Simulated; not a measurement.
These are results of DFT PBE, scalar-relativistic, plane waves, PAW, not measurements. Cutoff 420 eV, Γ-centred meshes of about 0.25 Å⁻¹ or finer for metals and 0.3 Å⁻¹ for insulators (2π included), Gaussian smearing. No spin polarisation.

All energies are static (0 K, no zero-point motion).

Two forms of Ti3Te3Mo2 were relaxed alike.

A.

```xyz
8
Lattice="3.4651 0.0000 0.0000 0.0000 3.4651 0.0000 0.0000 0.0000 12.5388" Properties=species:S:1:pos:R:3 pbc="T T T"
Ti    0.0000    0.0000    6.4003
Ti    0.0000    0.0000   12.3363
Ti    0.0000    0.0000    3.0020
Te    1.7326    1.7326    8.0273
Te    1.7326    1.7326    1.3595
Te    1.7326    1.7326    4.6999
Mo    0.0000    0.0000    9.7061
Mo    1.7326    1.7326   11.0184
```

B.

```xyz
8
Lattice="7.4686 0.0000 0.0000 -3.7343 6.4680 0.0000 0.0000 0.0000 3.4575" Properties=species:S:1:pos:R:3 pbc="T T T"
Ti    3.2898    0.0000    1.7287
Ti    2.0894    3.6190    1.7287
Ti   -1.6449    2.8490    1.7287
Te    5.4825    0.0000    0.0000
Te    0.9931    1.7200    0.0000
Te   -2.7412    4.7480    0.0000
Mo    0.0000    4.3120    0.0000
Mo    3.7343    2.1560    0.0000
```

Problem. Which would you expect to be lower, and how large is the difference?

Solution. A is lower, by 113 meV/atom. A has space group P4mm (No. 99), 18.8 Å³/atom and no gap on its mesh; B has space group P-62m (No. 189), 20.9 Å³/atom and no gap. Counting Te atoms around Mo and Ti (those within 1.25 times the shortest such distance or 1.15 times the sum of covalent radii, 1.27 where that leaves under three; a plus sign parts nearer from farther groups; a slash parts the counts of unlike sites), A has Ti 4/8, Mo 2/4 and B has Ti 2+4, Mo 3. The denser one is the lower, and pressure would at first widen the difference. In A, around Ti on its first site lie 8 Te at 2.94–2.98 Å, 1 Mo at 3.31 Å and 5 Ti at 3.40–3.47 Å; Te on its first site is surrounded by 4 Ti at 2.94 Å, 5 Mo at 2.97–2.99 Å and 5 Te at 3.33–3.47 Å; Mo on its first site is surrounded by 1 Ti at 2.63 Å, 4 Mo at 2.78 Å, 4 Te at 2.97 Å, 1 Ti at 3.31 Å and 4 Mo at 3.47 Å; 5 more sites not described. In B, Ti is surrounded by 2 Te at 2.79 Å, 4 Mo at 2.80 Å and 4 Te at 3.35 Å; Te has 2 Mo at 2.78 Å, 2 Ti at 2.79 Å, 4 Ti at 3.35 Å and 4 Te at 3.44–3.46 Å; Mo has 3 Te at 2.78 Å, 6 Ti at 2.80 Å and 2 Mo at 3.46 Å. Both come from trial cells of a structure search.

These runs have no spin–orbit coupling, which can matter for Te. Trial moments fell under 0.15 μB along the way in P4mm and P-62m; another start might hold them. With atoms moved at random, A came back. B had no clear such test and can be a saddle point.

Wall times, where recorded: PBE single point (2 runs, 8 atoms), 62 to 81 s each on one thread; PBE cell relaxation (2 runs, 8 atoms), 3.6 to 6.3 min each on one thread; PBE phonon run, 13 min on 3 threads. They ran on Intel Xeon Platinum 8259CL (Skylake/Cascade Lake). Launch command of the longest: `dft run input.yaml --threads 3 --pin off --max-ram 7680MiB --backend cpu --events-out ev --progress --plain --runs-dir out`. The times give a sense of scale, and aren't a controlled comparison. The hosts were shared with other jobs. The program was a development build.
